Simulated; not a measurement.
The calculation used DFT PBE, scalar-relativistic, plane waves, PAW. All cells share a 420 eV cutoff and Γ-centred k meshes spaced at most about 0.3 Å⁻¹ (about 0.25 or finer for metals, 2π included). No spin polarisation.

Temperature and zero-point effects are left out.

Compare these two cells of Ge4S3, each relaxed at this level.

A. Space group Pm-3m (No. 221), cubic, a = 5.357 Å. Ge on a site of symmetry m-3m has 6 S at 2.68 Å; Ge on a site of symmetry 4/mmm is surrounded by 4 S at 2.68 Å; around S lie 6 Ge at 2.68 Å.

B. Space group R-3m (No. 166), trigonal, a = 3.677 Å, c = 35.254 Å. Ge on its first site has 3 S at 2.74 Å and 3 Ge at 2.80 Å; Ge on its second site is surrounded by 6 S at 2.65–2.68 Å; around S on a site of symmetry 3m lie 6 Ge at 2.65–2.74 Å; S on a site of symmetry -3m is surrounded by 6 Ge at 2.68 Å.

Question: Which would you expect to be lower, and how large is the difference?

Answer: B is lower, by 59 meV/atom. A has space group Pm-3m (No. 221), 22.0 Å³/atom and no gap on its mesh; B has space group R-3m (No. 166), 19.7 Å³/atom and no gap. Counting S atoms around Ge (those within 1.25 times the shortest such distance or 1.15 times the sum of covalent radii; the shortest distance is added where it is long for a bond; a slash parts the counts of unlike sites), A has Ge 4 from 2.7 Å/6 from 2.7 Å and B has Ge 3 from 2.7 Å/6. The denser one is the lower, and pressure would at first widen the difference. Both come from invented guesses. The lowest form computed isn't among them: it has space group Pmm2 (No. 25), 27.4 Å³/atom and lies 66 meV/atom below the best shown.

Cells relaxed within their symmetry can be saddle points. Some candidate types were left out of the draw beforehand, so a known form may be missing.
